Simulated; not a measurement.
Input and output of a single-point calculation on InGa₃N₄ as one 8-atom ordering (P-4m2) on the zincblende lattice (PBE0). Cell and atoms come from a relaxation with r2SCAN.

The input:
```yaml
crystal:
  lattice:
    - [3.2576606463, 0.0, 0.0]
    - [0.0, 3.2576606463, 0.0]
    - [0.0, 0.0, 9.3006318218]
  atoms:
    - { symbol: Ga, position: [0.0, 0.0, 0.7645209148] }
    - { symbol: "N", position: [0.0, 0.5, 0.8823748203] }
    - { symbol: Ga, position: [0.5, 0.5, 0.0] }
    - { symbol: "N", position: [0.5, 0.0, 0.1176251797] }
    - { symbol: Ga, position: [0.0, 0.0, 0.2354790852] }
    - { symbol: "N", position: [0.0, 0.5, 0.3520366159] }
    - { symbol: In, position: [0.5, 0.5, 0.5] }
    - { symbol: "N", position: [0.5, 0.0, 0.6479633841] }
kpoints:
  mp_grid: { grid: [4, 4, 2] }
  band_path:
    path:
      - [0.0, 0.0, 0.0]
      - [0.0, 0.5, 0.0]
      - [0.5, 0.5, 0.0]
      - [0.0, 0.0, 0.5]
      - [0.0, 0.5, 0.5]
      - [0.5, 0.5, 0.5]
    npoints: 1
hamiltonian:
  xc: pbe0
scf:
  occupations: { method: fixed }
  n_extra_bands: 6
output:
  forces: true
  stress: true
  eigenvalues: true
```

Command: `dft run input.yaml --threads 4 --pin off --max-ram 6451MiB --backend cpu --events-out ev --progress --plain --runs-dir out`. It took 54 s on 4 threads of Arm Neoverse V1, with other jobs on the host; peak host memory 1.4 GiB.

Question: Predict the output.

Answer: Abridged output:
```
scf.n_extra_bands = 6 over 36 filled bands (N_el = 72.0): the run solves 42 bands
Pseudopotential: Ga, paw, valence charge 13, recommended cutoff 420 eV (normal)
Pseudopotential: N, paw, valence charge 5, recommended cutoff 420 eV (normal)
Pseudopotential: In, paw, valence charge 13, recommended cutoff 420 eV (normal)
Functional definition: PBE0
Crystal: 8 atoms, lattice volume = 98.702 Å³
Basis set: ecut = 420 eV, 1967 PW (Γ)
Symmetry: 8 space group operations
Space group: P-4m2 (ITA 115)
k-points: 12 of 32
preconditioner: auto → none  [insulator: Δε(μ)=2.663 eV  ℏωp=31.7 eV]
hybrid outer 1: dexx = +4.811e-2 eV, tail = 1.30e-4 eV
hybrid outer 2: dexx = +2.599e-6 eV, tail = 5.84e-8 eV, Δε = 2.94e-3 eV, ΔF = 9.18e-3 eV/Å
hybrid outer 3: dexx = +1.112e-9 eV, tail = 1.54e-9 eV, Δε = 6.30e-5 eV, ΔF = 9.99e-5 eV/Å
hybrid SCF converged: 3 outer / 14 inner (+4 warm-up)
Free energy (F): -18489.888966 eV
Fermi energy:    8.663997 eV
--- Per-component energies (eV) ---
  E_band       = -194.386655
  E_kinetic    = 1114.630252
  E_local      = -7244.031681
  E_nonlocal   = 1839.882219
  E_hartree    = 3259.757806
  E_xc         = -508.340444
  E_vxc        = -444.773997
  E_exx        = -261.702081
  E_paw        = -10548.928514
  E_vpaw       = -1456.203633
  E_ewald      = -6141.778216
  E_core_change = 0.621608
--- Forces (eV/Å), atoms counted from 1 ---
  atom   1  Ga      0.00000      0.00000      0.01473
  atom   2  N       0.00000      0.00000    -0.00471
  atom   3  Ga      0.00000      0.00000      0.00000
  atom   4  N       0.00000      0.00000      0.00471
  atom   5  Ga      0.00000      0.00000    -0.01473
  atom   6  N       0.00000      0.00000      0.15714
  atom   7  In      0.00000      0.00000      0.00000
  atom   8  N       0.00000      0.00000    -0.15714
--- Stress (GPa, compression-positive) ---
       -0.396632       0.000000       0.000000
        0.000000      -0.396632       0.000000
        0.000000       0.000000      -1.186265
  P = ⅓ Tr σ = -0.6598 GPa (-6.598 kbar)
--- Band table (eV; the first three rows and the last of 12) ---
  k-point 0: bands = […, 6.8054, 7.2935, 7.2935, 8.4853, 8.6640, 8.6640, 11.3870, 13.7436, 14.7046, 14.8391, …]
  k-point 1: bands = […, 6.9541, 6.9962, 7.9469, 7.9469, 8.3498, 8.3498, 12.6700, 13.3037, 14.1807, 14.5639, …]
  k-point 2: bands = […, 7.0534, 7.0798, 7.2074, 7.5112, 7.6816, 8.4740, 13.5410, 15.1968, 15.3716, 15.6327, …]
  k-point 11: bands = […, 5.2291, 5.3492, 5.4042, 5.4042, 5.4448, 5.5509, 14.5665, 14.5665, 15.1344, 15.1344, …]
```
The trailing digits, and the zero of the energies, depend on the potentials and thresholds.

The rows of the band table are 0: (0, 0, 0) = Γ, 1: (0, 0, -1/2) = Z, 2: (0, 1/4, 0), 11: (-1/2, -1/2, -1/2) = A.

Levels at the listed points, from bands.tsv (eV from the Fermi energy, bands near the gap, counted from 0):
```tsv
# k_distance	band_31	band_32	band_33	band_34	band_35	band_36	band_37	band_38	band_39
# fermi_ev = 8.663997
# [0, 0, 0] at k_distance = 0.000000
# [0, 0.5, 0] at k_distance = 0.964371
# [0.5, 0.5, 0] at k_distance = 1.928742
# [0, 0, 0.5] at k_distance = 3.333775
# [0, 0.5, 0.5] at k_distance = 4.298146
# [0.5, 0.5, 0.5] at k_distance = 5.262516
# levels_relative_to = fermi_ev
0.000	-1.371	-1.371	-0.179	0.000	0.000	2.723	5.080	6.041	6.175
0.964	-1.366	-1.341	-1.087	-1.050	-0.485	5.778	6.030	8.017	8.114
1.929	-3.787	-3.050	-2.842	-2.842	-2.646	4.905	4.905	7.971	7.971
3.334	-1.668	-0.717	-0.717	-0.314	-0.314	4.006	4.640	5.517	5.900
4.298	-1.924	-1.386	-1.364	-1.343	-0.487	6.303	6.521	7.290	7.444
5.263	-3.315	-3.260	-3.260	-3.219	-3.113	5.903	5.903	6.470	6.470
```
In order the rows are Γ, X, M, Z, R, A.

PBE0 gives a direct gap of 2.72 eV at Γ. The mean pressure at these positions is -0.7 GPa, compression counted positive. (The program warns that its thresholds are loose for a hybrid's stress.) The largest force is 0.16 eV/Å.

Note: simulated data, non-magnetic, for a generated structure that need not be the stable one.

No spin-orbit coupling is included; it can move band edges with weight on the heavy atoms by tenths of an eV.

The meshes of the hybrids are coarse, so their gaps aren't converged to the digits shown.
